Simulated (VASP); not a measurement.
# From an unnamed-code input to VASP: YN (strained rocksalt)

Unnamed-code input

```yaml
crystal:
  lattice:
    - [-0.0961245424, 2.449845526, 2.449845526]
    - [2.449845526, -0.0961245424, 2.449845526]
    - [2.449845526, 2.449845526, -0.0961245424]
  atoms:
    - { symbol: "Y", position: [0.0, 0.0, 0.0] }
    - { symbol: "N", position: [0.5, 0.5, 0.5] }
kpoints:
  mp_grid: { grid: [10, 10, 10] }
  band_path:
    path:
      - [0.0, 0.0, 0.0]
      - [0.5, 0.0, 0.5]
      - [0.625, 0.25, 0.625]
      - [0.375, 0.375, 0.75]
      - [0.5, 0.5, 0.5]
      - [0.5, 0.25, 0.75]
      - [0.0, 0.5, 0.5]
    npoints: 1
hamiltonian:
  xc: pbe
scf:
  occupations: { method: fermi_dirac, width: 0.02 }
  n_extra_bands: 4
output:
  forces: true
  stress: true
  eigenvalues: true
```

Q: Write VASP inputs for this cell and level of theory.

A: 

INCAR

```
GGA = PE
PREC = Accurate
ISMEAR = -1
LREAL = .FALSE.
EDIFF = 1E-7
ISIF = 2
NBANDS = 15
LWAVE = .FALSE.
SIGMA = 0.02
NSW = 0
LELF = .TRUE.
NELM = 120
ENCUT = 520
IBRION = -1
LCHARG = .TRUE.
LASPH = .TRUE.
```

KPOINTS

```
KPOINTS created by Atomic Simulation Environment
0
Gamma
10 10 10
0 0 0
```

KPOINTS_OPT

```
special points
7
Reciprocal
0.0000000000 0.0000000000 0.0000000000 1
0.5000000000 0.0000000000 0.5000000000 1
0.6250000000 0.2500000000 0.6250000000 1
0.3750000000 0.3750000000 0.7500000000 1
0.5000000000 0.5000000000 0.5000000000 1
0.5000000000 0.2500000000 0.7500000000 1
0.0000000000 0.5000000000 0.5000000000 1
```

POSCAR

```
Y  N
 1.0000000000000000
    -0.0961245424000000    2.4498455259999998    2.4498455259999998
     2.4498455259999998   -0.0961245424000000    2.4498455259999998
     2.4498455259999998    2.4498455259999998   -0.0961245424000000
 Y   N
   1   1
Cartesian
  0.0000000000000000  0.0000000000000000  0.0000000000000000
  2.4017832548000002  2.4017832548000002  2.4017832548000002
```

VASP ran with the recommended PBE PAW datasets (16 valence electrons in the cell). Other inputs would serve too.

|  | unnamed code | VASP |
| --- | --- | --- |
| gap between bands v and c | 0.11 eV | 0.11 eV |
| least direct gap | 0.59 eV | 0.59 eV |
| pressure | -7.7 GPa | -7.8 GPa |

Each program uses its own PAW datasets. VASP's cell holds 16 valence electrons and the unnamed code's 16. The unnamed code's stress includes a Pulay correction; VASP's doesn't.

Cost: the PBE single point behind this (2 atoms in its input) needed 63 s of wall time on one MPI rank of Intel Xeon Platinum 8488C. Launch command: `mpirun -np 1 vasp_std`. The host was shared with other jobs.
